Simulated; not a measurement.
Property card for Al$_{2}$BSb$_{3}$

These are results of DFT PBE, scalar-relativistic, plane waves, PAW, not measurements.

Settings: cutoff 420 eV, Γ-centred mesh 12×12×2 on the computed 12-atom cell, Gaussian smearing of 0.10 eV; no spin polarisation.

The structure is relaxed at this level of theory with its symmetry kept, and needn't be the ground state of this composition.

```
CELL_PARAMETERS angstrom
4.15729 0.00000 0.00000
-2.07865 3.60032 0.00000
0.00000 0.00000 20.97060
ATOMIC_POSITIONS crystal
Al 0.66667 0.33333 0.50604
Al 0.66667 0.33333 0.82908
Al 0.33333 0.66667 0.00604
Al 0.33333 0.66667 0.32908
B 0.66667 0.33333 0.16885
B 0.33333 0.66667 0.66885
Sb 0.66667 0.33333 0.27933
Sb 0.66667 0.33333 0.63523
Sb 0.66667 0.33333 0.95656
Sb 0.33333 0.66667 0.13523
Sb 0.33333 0.66667 0.45656
Sb 0.33333 0.66667 0.77933
```

| Property | Result |
| --- | --- |
| Space group | P6_3mc (No. 186) |
| Volume per atom | 176.5 bohr³ |
| Formation energy from the elements' standard states (uncorrected) | +0.186 eV/atom |
| Kohn–Sham band gap | zero, with almost no states at the Fermi level |
| Density of states at the Fermi level | 0.0 states/eV per cell |
| Orbital (Löwdin) character within 0.5 eV of the Fermi level | Sb 5p 49 %, Al 3p 14 %, B 2s 13 %, B 2p 12 %, Sb 5s 7 % |

Spin-orbit coupling is left out, which matters for the bands of heavy elements.

Another cell of Al2BSb3 relaxed alike, in Cmc2_1, lies 102 meV/atom lower, so this cell isn't the stable form at this level.

The cell was found from a structure generator's guess, not taken from experiment. Löwdin shares on free-atom orbitals overweight diffuse shells.

Wall times with 12 atoms in the input, where recorded: PBE cell relaxation (2 runs), 2.6 to 4.9 min each; PBE single point, 5.5 min. They ran on one thread of Intel Xeon Platinum 8259CL (Skylake/Cascade Lake). Launch command: `dft run input.yaml --threads 1 --pin off --max-ram 2560MiB --backend cpu --events-out ev --progress --plain --runs-dir out`. This isn't a like-for-like benchmark. The hosts were shared with other jobs. The program was a development build.
